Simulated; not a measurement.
**ZnF2: the band gap up the ladder of functionals**

An exercise on one series of results from a longer session: the logs are not shown, and one member is left open.

Program: an electronic-structure code. PAW datasets, plane waves. Spin-unpolarised throughout. Whether this structure exists isn't addressed.

### The structure to begin with

The cell was relaxed beforehand with r2SCAN.

The sheet's in-plane cell has a = 2.944 Å, b = 2.944 Å (γ = 120.0°), and its outermost atoms lie 2.34 Å apart along the normal. Near Zn stand 6 F at 2.06 Å; near F stand 3 Zn at 2.06 Å and 1 F at 2.34 Å.

Structure file:

```xyz
3
Lattice="2.9438 0.0000 0.0000 -1.4719 2.5494 0.0000 0.0000 0.0000 27.9935" Properties=species:S:1:pos:R:3 pbc="T T F"
Zn    0.0000    1.6996    9.0000
F     1.4719    0.8498   10.1693
F     1.4719    0.8498    7.8307
```
Periodic in the plane only; c spans the vacuum.

Set-up of the first run:

Input file input.yaml:

```yaml
crystal:
  lattice:
    - [2.9437542629, 0.0, 0.0]
    - [-1.4718771315, 2.5493659741, 0.0]
    - [0.0, 0.0, 27.9934840768]
  atoms:
    - { symbol: Zn, position: [0.3333333333, 0.6666666667, 0.321503389] }
    - { symbol: F, position: [0.6666666667, 0.3333333333, 0.3632753699] }
    - { symbol: F, position: [0.6666666667, 0.3333333333, 0.2797314081] }
  periodic: [true, true, false]
kpoints:
  mp_grid: { grid: [12, 12, 1] }
  band_path:
    path:
      - [0, 0, 0]
      - [0.5, 0, 0]
      - [0.3333333333333, 0.3333333333333, 0]
      - [0, 0, 0]
    npoints: 10
hamiltonian:
  xc: pbe
scf:
  occupations: { method: fermi_dirac, width: 0.02 }
  n_extra_bands: 4
output:
  forces: true
  stress: true
  eigenvalues: true
```

Started as:

```console
dft run input.yaml --threads 4 --pin off --max-ram 5529MiB --backend cpu --events-out ev --progress --plain --runs-dir out
```

Steps of the session up to this table: PBE band path; r2SCAN; HSE06 at the same geometry; Single point with PBE0; LDA; r2SCANh; LC-ωPBE at the same geometry.

One table of the session follows, with a row left open; its other results are not shown here.

| level | gap (eV) |
| --- | --- |
| PBE | 3.89 |
| r2SCAN | 4.56 |
| HSE06 | 6.11 |
| PBE0 | 6.87 |
| LDA | 3.74 |
| r2SCANh | 5.67 |
| LC-ωPBE | ? |

Estimate the missing values for LC-ωPBE.

The run gave: gap (eV): 11.87. In the column «gap (eV)» it is the highest.

Meshes: PBE 12×12×1, r2SCAN 12×12×1, HSE06 9×9×1, PBE0 9×9×1, LDA 12×12×1, r2SCANh 9×9×1, LC-ωPBE 9×9×1.

What this shows: The gap runs from 3.74 eV (LDA) to 11.87 eV (LC-ωPBE). PBE reaches 64 % of the HSE06 value, and r2SCAN 75 %. PBE0 lies 0.76 eV above HSE06, which differs from it by screening the long-range exchange.

Limits of these values: Warnings in the runs' records: stress scf threshold loose, stress exchange threshold loose, xc potential rough in thin density.

Wall-clock times with 3 atoms in the input: LDA single point, 5 s; PBE band structure, 6.5 s; r2SCAN single point, 15 s; LC-wPBE single point, 2.3 min; PBE0 single point, 3.1 min; HSE06 single point, 3.2 min; r2SCANh single point, 4.4 min. They ran on 4 threads of Arm Neoverse N1. This isn't a like-for-like benchmark. The hosts were shared, so the times are rough. The program was a development build.
